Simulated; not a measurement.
The elements of this relaxed trial crystal are hidden behind letters.

```
lattice vectors (Å)
   0.0000    3.3015    3.3015
   3.3015    0.0000    3.3015
   3.3015    3.3015    0.0000
fractional positions
X 0.0000 0.0000 0.0000
Z 0.2500 0.2500 0.2500
Z 0.7500 0.7500 0.7500
Z 0.5000 0.5000 0.5000
```

Theory: DFT PBE, scalar-relativistic, plane waves, PAW. Settings of the last relaxation (4-atom cell): 420 eV, 12×12×12 k points, Gaussian smearing of 0.10 eV, no spin polarisation.

```
Space group                                 : Fm-3m (No. 225)
Conventional cell                           : a = 6.603 Å
Volume per atom                             : 17.99 Å³
Density                                     : 2.90 g/cm³
Formation energy                            : −0.10 eV/atom
Gap on the 12×12×12 mesh of the 4-atom cell : 0 eV (a metal)
```

Energies are uncorrected and count from the elements' standard states at the same level.

Q: X is a d-block element of period 4 and Z is a p-block element of period 3. Which elements are they?

A: X = Sc, Z = Al, so the formula is ScAl3, here in the BiF3 (D0_3) type. Density times volume gives a mean mass of 2.90 × 17.99/1.6605 = 31.4 u per atom, and this set has 31.5 u. Among the elements that the hints allow, noble gases aside, only these give it. Around Sc lie 8 Al at 2.86 Å and 6 Al at 3.30 Å; around Al on a site of symmetry -43m lie 4 Al at 2.86 Å, 4 Sc at 2.86 Å and 6 Al at 3.30 Å; Al on a site of symmetry m-3m has 8 Al at 2.86 Å and 6 Sc at 3.30 Å.

A structure relaxed within its symmetry needn't be a true minimum. Another cell of ScAl3 relaxed alike, in Pm-3m, lies 0.36 eV/atom lower, so this cell isn't the stable form at this level.

Wall times with 4 atoms in the input, where recorded: PBE single point (2 runs), 2.2 to 4.6 s each; PBE cell relaxation (3 runs), 9.4 to 26 s each. They ran on one thread of Intel Xeon Platinum 8259CL (Skylake/Cascade Lake). Launch command: `dft run input.yaml --threads 1 --pin off --max-ram 2560MiB --backend cpu --events-out ev --progress --plain --runs-dir out`. Each time covers all that its run computed. The hosts were shared with other jobs. The program was a development build.
